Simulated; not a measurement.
# LaN in the zincblende structure

Level of theory: DFT, r²SCAN, scalar-relativistic, no spin polarisation; plane waves to 500 eV with PAW datasets, 8×8×8 k-mesh, Gaussian smearing of 0.05 eV. The datasets are the program's generated set soft_2.

```yaml
crystal:
  lattice:
    - [0.00000, 2.80237, 2.80237]
    - [2.80237, 0.00000, 2.80237]
    - [2.80237, 2.80237, 0.00000]
  atoms:
    - { symbol: La, position: [0.00000, 0.00000, 0.00000] }
    - { symbol: N, position: [0.25000, 0.25000, 0.25000] }
```

This is a trial structure; measured cells of the compound in the Crystallography Open Database are in space group Fm-3m (rock salt).

The cell above was scaled in volume, its shape and atoms being fixed by the lattice's symmetry. Energies are counted from the cell above.

Cell and atoms are those of this level's equilibrium.

```tsv
V (Å³/atom)	ΔE (meV/atom)	P (GPa)	gap on the mesh (eV)
21.13	10.5	3.9	1.54
21.57	2.5	1.9	1.52
22.01	0.0	0.0	1.51
22.45	2.4	-1.7	1.50
22.89	9.3	-3.3	1.48
23.55	?	?	?
```

Fill in the withheld row.

ΔE (meV/atom): 27.3, P (GPa): -5.4, gap on the mesh (eV): 1.45.

What do the points give for the equilibrium volume, the bulk modulus and its pressure derivative (third-order Birch–Murnaghan)?

V0 = 22.01 Å³/atom, B0 = 90 GPa, B0′ = 3.6.

B0·V0 = 89.9 GPa × 22.01 Å³ = 12.35 eV/atom sets the scale: near the minimum ΔE ≈ ½ B0 V0 x², with x = V/V0 − 1, and a pressure of 0.9 GPa squeezes the volume by about 1 %. At the ends of the curve: x = −4.0 % predicts 9.9 meV/atom and the run gives 10.5; x = +7.0 % predicts 30.3 meV/atom and the run gives 27.3. The curve is steeper than the parabola on the compressed side and flatter on the expanded side: the bulk modulus rises with pressure.

Semilocal functionals underestimate band gaps, commonly by a third or more. No spin–orbit coupling, a notable omission for heavy elements.

Timing: 6 of the runs behind this (r2SCAN single point; inputs of 2 atoms) took 2.5 to 16 s of wall time each (median 2.7 s), on 2 threads of Arm Neoverse V1. Launch command: `dft run input.yaml --threads 2 --pin off --max-ram 2662MiB --backend cpu --events-out ev --progress --plain --runs-dir out`. The hosts were shared with other jobs. The program was a development build.
